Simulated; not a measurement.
The calculation used an electronic-structure code, DFT PBE, scalar-relativistic, plane waves, PAW. Cutoff 420 eV, Γ-centred meshes of about 0.25 Å⁻¹ or finer for metals and 0.3 Å⁻¹ for insulators (2π included), Gaussian smearing. No spin polarisation.

These are static total energies at zero pressure.

Compare these two cells of TaCl2F, each relaxed at this level.

1.

```yaml
crystal:
  lattice:
    - [-1.55384, 2.05604, 7.46795]
    - [1.55384, -2.05604, 7.46795]
    - [1.55384, 2.05604, -7.46795]
  atoms:
    - { symbol: Ta, position: [0.00000, 0.00000, 0.00000] }
    - { symbol: Cl, position: [0.12846, 0.62846, 0.50000] }
    - { symbol: Cl, position: [0.87154, 0.37154, 0.50000] }
    - { symbol: F, position: [0.50000, 0.00000, 0.50000] }
```

2.

```yaml
crystal:
  lattice:
    - [7.52912, -2.06098, 0.00000]
    - [7.52912, 2.06098, 0.00000]
    - [-1.62580, 0.00000, 6.29859]
  atoms:
    - { symbol: Ta, position: [0.00001, 0.00001, 0.20756] }
    - { symbol: Ta, position: [0.99999, 0.99999, 0.79244] }
    - { symbol: Cl, position: [0.13780, 0.13780, 0.07971] }
    - { symbol: Cl, position: [0.86220, 0.86220, 0.92029] }
    - { symbol: Cl, position: [0.11458, 0.11458, 0.56632] }
    - { symbol: Cl, position: [0.88542, 0.88542, 0.43368] }
    - { symbol: F, position: [0.50000, 0.50000, 0.22811] }
    - { symbol: F, position: [0.50000, 0.50000, 0.77189] }
```

Question: Which would you expect to be lower, and how large is the difference?

Answer: Cell 2 is lower, by 92 meV/atom. The two are nearly one structure: a small distortion parts them. Cell 1 has space group Immm (No. 71), 23.9 Å³/atom and no gap on its mesh; cell 2 has space group C2/m (No. 12), 24.4 Å³/atom and no gap. Counting Cl or F atoms around Ta (for each partner element, those within 1.25 times its shortest distance or 1.15 times the sum of covalent radii, where it is the nearest in units of that sum or under 1.3), cell 1 and cell 2 both have Ta 6. Both come from trial cells of a structure search.

No dispersion correction is applied, so the spacing and binding between layers, chains or molecules are poorly described (Immm, C2/m), and this can change margins and order among such cells. These runs have no spin–orbit coupling, which can matter for Ta. Trial moments fell under 0.15 μB along the way in Immm and C2/m; another start might hold them. With atoms moved at random, cell 2 came back. Cell 1 had no clear such test and can be a saddle point.

Wall-clock times, where recorded: PBE single point (4 runs, 4 to 8 atoms), 29 to 54 s each on one thread; PBE cell relaxation (2 runs, 4 to 8 atoms), 14 to 16 min each on one thread; PBE phonon run, 45 min on 3 threads. They ran on Arm Neoverse V1. Launch command of the longest: `dft run input.yaml --threads 3 --pin off --max-ram 7680MiB --backend cpu --events-out ev --progress --plain --runs-dir out`. Each time covers all that its run computed. The hosts were shared, and the program was a development build.
